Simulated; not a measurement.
# A free layer of HfTe2

One table from this session's results is given with a row withheld; the runs are named, their logs left out.

Program: an electronic-structure code. Level of theory: DFT PBE+D3(BJ), scalar-relativistic, plane waves, PAW. These are calculated values, not measurements.

### Starting point

It takes space group P-3m1 (No. 164, trigonal). The conventional cell has a = 3.905 Å, b = 3.905 Å, c = 32.000 Å, α = 90.00°, β = 90.00°, γ = 120.00°. Hf (site symmetry -3m) is surrounded by 6 Te at 2.88 Å. Te (site symmetry 3m) has 3 Hf at 2.88 Å as nearest neighbours.

As a file:

```xyz
3
Lattice="3.9047 0.0000 0.0000 -1.9524 3.3816 0.0000 0.0000 0.0000 32.0000" Properties=species:S:1:pos:R:3 pbc="T T T"
Hf    0.0000    0.0000   16.0000
Te    0.0000    2.2544   17.7949
Te    1.9524    1.1272   14.2051
```

This is the layer as relaxed in an earlier run (-29684.6288 eV a cell), work function 4.68 eV.

Set-up of the first run:

File input.yaml:

```yaml
crystal:
  lattice:
    - [3.9828391652, 0.0, 0.0]
    - [-1.9914195826, 3.4492398962, 0.0]
    - [0.0, 0.0, 32.0]
  atoms:
    - { symbol: Hf, position: [0.0, 0.0, 0.5] }
    - { symbol: Te, position: [0.3333333333, 0.6666666667, 0.5560914812] }
    - { symbol: Te, position: [0.6666666667, 0.3333333333, 0.4439085188] }
  periodic: [true, true, false]
basis:
  ecutwfc: 420
kpoints:
  mp_grid: { grid: [12, 12, 1] }
  band_path:
    path:
      - [0, 0, 0]
      - [0.5, 0, 0]
      - [0.333333333333, 0.333333333333, 0]
      - [0, 0, 0]
    npoints: 8
hamiltonian:
  xc: pbe
  dispersion: d3bj
scf:
  occupations: { method: gaussian, width: 0.1 }
output:
  forces: true
  stress: true
  eigenvalues: true
relax:
  adjacent_minimum: "off"
  f_tol: 0.01
  max_steps: 40
```

Steps of the session up to this table: +2 % Biaxial strain; Biaxial strain: -2 %; +4 % Biaxial strain; Biaxial strain: -4 %; +7 % Biaxial strain.

One table of the session follows, with a row left open; its other results are not shown here.

It belongs to the step «Response to biaxial strain». 

| strain (%) | energy (meV/cell) | thickness (Å) |
| --- | --- | --- |
| -4 | 86.6 | 3.727 |
| -2 | ? | ? |
| 0 | 0.0 | 3.590 |
| +2 | 14.5 | 3.514 |
| +4 | 60.2 | 3.443 |
| +7 | 187.4 | 3.335 |

Estimate the missing values for strain (%) = -2.

Worked estimate for «energy (meV/cell)». A straight line through the neighbours (-4, 86.6) and (0, 0.0) gives 86.6 + (0.0 − 86.6) × (-2 + 4) / (0 + 4) = 43.3; a parabola fitted to 3 rows on both sides gives 24.0.

**Answer.** energy (meV/cell): 19.4; thickness (Å): 3.655. In «energy (meV/cell)» the line misses by +23.9 and the parabola by +4.6.

To keep in mind: Warnings in the runs' records: stress scf threshold loose.

Time and hardware: 8 of the runs behind this (inputs of 3 atoms) took 53 to 78 s of wall time each (median 68 s), on one thread (processor not recorded). Among them: PBE+D3(BJ) relaxation (5 runs), 59 to 75 s each; PBE+D3(BJ) cell relaxation, 71 s; PBE+D3(BJ) single point, 78 s. This isn't a like-for-like benchmark. The program was a development build.
